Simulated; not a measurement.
The calculation used an electronic-structure code, DFT PBE, scalar-relativistic, plane waves, PAW. All cells share a 420 eV cutoff and Γ-centred k meshes spaced at most about 0.3 Å⁻¹ (about 0.25 or finer for metals, 2π included). No spin polarisation.

Each guess is relaxed in cell and atoms at zero pressure, on a coarse mesh first where it starts far from rest and then on a converged one. The steps can't lower the symmetry of the start, but it can rise. Energies are static (0 K, no zero-point motion).

Two unrelaxed guesses for SnP4:

A.

```
Sn P
1.0
     4.79220    0.00000    0.00000
     0.00000    4.79220    0.00000
     0.00000    0.00000    4.79220
Sn P
1 4
Direct
  0.50000 0.50000 0.50000
  0.00000 0.50000 0.50000
  0.50000 0.00000 0.50000
  0.50000 0.50000 0.00000
  0.00000 0.00000 0.00000
```

B.

```
Sn P
1.0
    -2.95368    2.95368    2.95368
     2.95368   -2.95368    2.95368
     2.95368    2.95368   -2.95368
Sn P
1 4
Direct
  0.00000 0.00000 0.00000
  0.50000 0.50000 0.50000
  0.50000 0.00000 0.00000
  0.00000 0.00000 0.50000
  0.00000 0.50000 0.00000
```

**Question.** Do they relax into the same structure? If not, which is lower?

**Answer.** No. B ends lower, by 0.55 eV/atom. A: Pm-3m at 22.0 Å³/atom → Pm-3m at 24.7 Å³/atom; B: Im-3m at 20.6 Å³/atom → Im-3m at 22.4 Å³/atom. Counting P atoms around Sn (those within 1.25 times the shortest such distance or 1.15 times the sum of covalent radii, 1.27 where that leaves under three), the end of A has Sn 6 and the end of B has Sn 8. End of A. Conventional cell: a = 4.978 Å. Around Sn lie 6 P at 2.49 Å; around P on a site of symmetry 4/mmm lie 2 Sn at 2.49 Å and 12 P at 3.52 Å; around P on a site of symmetry m-3m lie 12 P at 3.52 Å (long against covalent radii, as for large ions). End of B. Conventional cell: a = 6.072 Å. Around Sn lie 8 P at 2.63 Å; around P lie 2 Sn at 2.63 Å and 6 P at 3.04 Å.

Ends held by symmetry can be saddle points. Neither end is the lowest form computed: that has space group P-1 (No. 2) and lies 0.98 eV/atom below the better end. Even the lowest of the cells shown lies +0.99 eV/atom against the elements. P stands nearly free of neighbours here, and without spin polarisation the energy of such atoms comes out too high. Some candidate types were left out of the draw beforehand, so a known form may be missing.
